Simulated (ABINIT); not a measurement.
## CuO in ABINIT: convergence with nband

Input of the first run (nband 14); the others differ in this setting and in those tied to it:

File run.abi:

```
# Pseudopotentials
pp_dirpath "./"
pseudos "29_Cu_19_1.7_1.9_pbe_n_v1.0.psp8, 08_O_6_1.2_1.4_pbe_n_v1.0.psp8"

# Structure
acell 3*1.0 Angstrom
rprim
     2.8363251100     0.0000000000     0.0000000000
    -1.4181625500     2.4563296000     0.0000000000
     0.0000000000     0.0000000000     2.7681127800
ntypat 2
znucl 29 8
natom 2
typat 1 2
xred
     0.0118650000     0.0046010000    -0.0191100000
     0.6452750000     0.3278360000     0.5076110000
chkprim 0
chksymtnons 0
tolsym 1.0e-6

# Plane-wave basis
ecut 40.0

# k points
kptopt 1
ngkpt 8 8 7
nshiftk 1
shiftk 0.0 0.0 0.0

# Exchange and correlation
ixc 15

# Bands and occupations
nband 14
occopt 3
tsmear 0.05 eV

# SCF cycle
nstep 100
tolvrs 1.0e-10

# Output
iomode 3
prtwf 0
prtden 0
prteig 0
prtebands 0
```

Potentials or basis: SPMS NC PBE v1.0.

Run with:

```bash
$ mpirun --bind-to none -np 4 abinit run.abi > log 2>&1
```

The cell isn't the ideal one: atoms moved at random, drawn with an rms of 0.05 Å.

The cell comes from a database or a generator and needn't be the stable form of this composition.

Hardware: 4 MPI ranks on Arm Neoverse V2 (shared host).

```tsv
nband	energy less the tightest run, at zero smearing (meV/atom)	SCF cycles	CPU time (s)
14	0.00	14	150
15	0.00	14	160
16	0.00	13	160
17	0.00	13	170
18	0.00	13	180
21	0.00	12	200
27	0.00	12	270
```

Against the tightest run, the energy stays within 1 meV/atom from 14 on. The tightest run that finished is the yardstick and may itself not be fully converged.

Caveat, for the tightest run too: an odd number of electrons without spin polarisation forces a metal; a magnetic or distorted state may lie lower; the run has no spin polarisation.
